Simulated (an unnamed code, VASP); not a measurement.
P: VASP beside the unnamed code

```
CELL_PARAMETERS angstrom
4.27533 0.00000 0.00000
0.00000 4.27533 0.00000
0.00000 0.00000 4.27533
ATOMIC_POSITIONS crystal
P 0.24665 0.24665 0.24665
P 0.25335 0.75335 0.74665
P 0.75335 0.74665 0.25335
P 0.74665 0.25335 0.75335
```

Alike in both runs: task relaxation of cell and atoms; functional PBE; k mesh 4 × 4 × 4; occupations gaussian, width 0.1 eV; no spin polarisation.

|  | VASP | unnamed code |
| --- | --- | --- |
| version | VASP 6.6.1 | unnamed code |
| potentials or method | VASP PAW PBE potentials, release 64 (P) | scalar-relativistic, plane waves, PAW |
| plane-wave cutoff (eV) | 600 | 420 |
| valence electrons in the cell | 20 | 20 |

|  | VASP | unnamed code | unnamed code less VASP |
| --- | --- | --- | --- |
| gap on the k mesh at the Fermi level, each at its own relaxed structure (eV) | none | none | - |
| relaxed volume (Å³/atom) | 16.34 | 16.34 | +0.004 |
| relaxed cell length with the largest relative difference (Å) | 4.028 | 4.028 | +0.0003 |
| energy change over the relaxation (meV/atom) | -684 | -680 | +3.7 |

A gap of «none» marks a metal or a gap that the smearing closes.

Caveats: the k mesh is coarse (spacing up to 0.37 Å⁻¹), so the values aren't converged; the volume moved by over 15 % (VASP).

Cost of the runs:

|  | VASP | unnamed code |
| --- | --- | --- |
| wall time | not given | 33 s |
| run on | 1 core | 1 thread |
| processor | Intel Xeon 6975P-C (Granite Rapids) | Intel Xeon at 2.5 GHz (Skylake/Cascade Lake) |
| launch command | `mpirun -np 1 vasp_std > vasp.out` | `dft run input.yaml --threads 1 --pin off --max-ram 2560MiB --backend cpu --events-out ev --progress --plain --runs-dir out` |

Each time is that of a single run on a host shared with other jobs, which can slow it. The unnamed code's time covers its whole relaxation, of 11 steps. The unnamed code was a development build. These times show the scale of the cost.
